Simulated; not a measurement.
Tubes are rolled from the relaxed GeSe monolayer (P3m1, bond 2.53 Å, gap on the mesh 2.21 eV), with Ge inside where it is buckled; atoms and period are relaxed, and energies count from the flat sheet.

Computed with DFT PBEsol, scalar-relativistic, plane waves, PAW.

Cutoff 420 eV, Gaussian smearing of 0.05 eV, energies at zero smearing, symmetry of each start kept, no spin polarisation.

**Question.** Order these by excess energy, lowest first.
A. (5,5)
B. (6,0)

**Answer.** A (16.7 meV/atom), B (110.6 meV/atom).

| start | atoms | k mesh | excess energy (meV/atom) | period (Å) | mean diameter (Å) | gap on the mesh (eV) | highest filled level or Fermi level under vacuum (eV) |
| --- | --- | --- | --- | --- | --- | --- | --- |
| (6,0) | 24 | 1×1×8 | 110.6 | 6.146 | 7.24 | 1.00 | 5.24 |
| (5,5) | 20 | 1×1×13 | 16.7 | 3.641 | 9.63 | 2.11 | 5.78 |

The gap is read on a mesh, which can miss the band edges, so it can be too wide.

Cost: 2 runs of about 58 core-minutes in all, on Arm Neoverse V2 (shared hosts).